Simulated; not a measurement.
Trial structure of SiPbS₃, not yet relaxed:

Space group Pm-3m (No. 221). a = 4.719 Å, b = 4.719 Å, c = 4.719 Å, α = 90.00°, β = 90.00°, γ = 90.00°
```
atom  site  symmetry       x       y       z
  Si    1b      m-3m  0.5000  0.5000  0.5000
  Pb    1a      m-3m  0.0000  0.0000  0.0000
   S    3c    4/mm.m  0.0000  0.5000  0.5000
```

Theory: DFT PBE, scalar-relativistic, plane waves, PAW. Settings: cutoff 420 eV, Γ-centred mesh 4×4×4 on the computed 5-atom cell, Gaussian smearing of 0.10 eV; no spin polarisation.

Energies over the elements count from the elements' standard structures at the same level, with no fitted energy shifts.

Question: What does a single point on this coarse mesh give?

Answer: The pressure is -3.1 GPa (it wants to contract), the largest force is 0.00 eV/Å (symmetry fixes the atoms), and the energy is −0.17 eV/atom against the elements. The shortest distance is 2.36 Å.

Question: Is it a good guess?

Answer: A good one: relaxing gains under 0.1 eV/atom (the start's value is from the coarse mesh, so the gain is rough) in 5 ionic steps and ends at −0.16 eV/atom on the finer mesh. The symmetry stays Pm-3m (No. 221). The end has the cubic perovskite type. The volume per atom shrinks by 4.2 %, from 21.0 to 20.1 Å³. The shortest distance goes from 2.36 Å (Si–S) to 2.33 Å (Si–S). Conventional cell: a = 4.652 Å. Si has 6 S at 2.33 Å; Pb is surrounded by 12 S at 3.29 Å; S is surrounded by 2 Si at 2.33 Å, 4 Pb at 3.29 Å and 8 S at 3.29 Å.

The last run used an 8×8×8 mesh for its 5-atom cell and Gaussian smearing of 0.10 eV. Spin–orbit coupling, which can matter for Pb, is left out. The reference form of S is held partly by dispersion forces, which this level lacks. The relaxation can't lower the symmetry of the start, and the grade says only how near the guess is to its own end. A structure relaxed within its symmetry needn't be a true minimum. Another cell of SiPbS3 relaxed alike, in R3m, lies 100 meV/atom lower, so this cell isn't the stable form at this level.

Wall-clock times with 5 atoms in the input, where recorded: PBE single point, 1.9 s; PBE cell relaxation (2 runs), 27 to 44 s each. They ran on one thread of Intel Xeon. Launch command: `dft run input.yaml --threads 1 --pin off --max-ram 2560MiB --backend cpu --events-out ev --progress --plain --runs-dir out`. The times give a sense of scale, and aren't a controlled comparison. The hosts were shared, and the program was a development build.
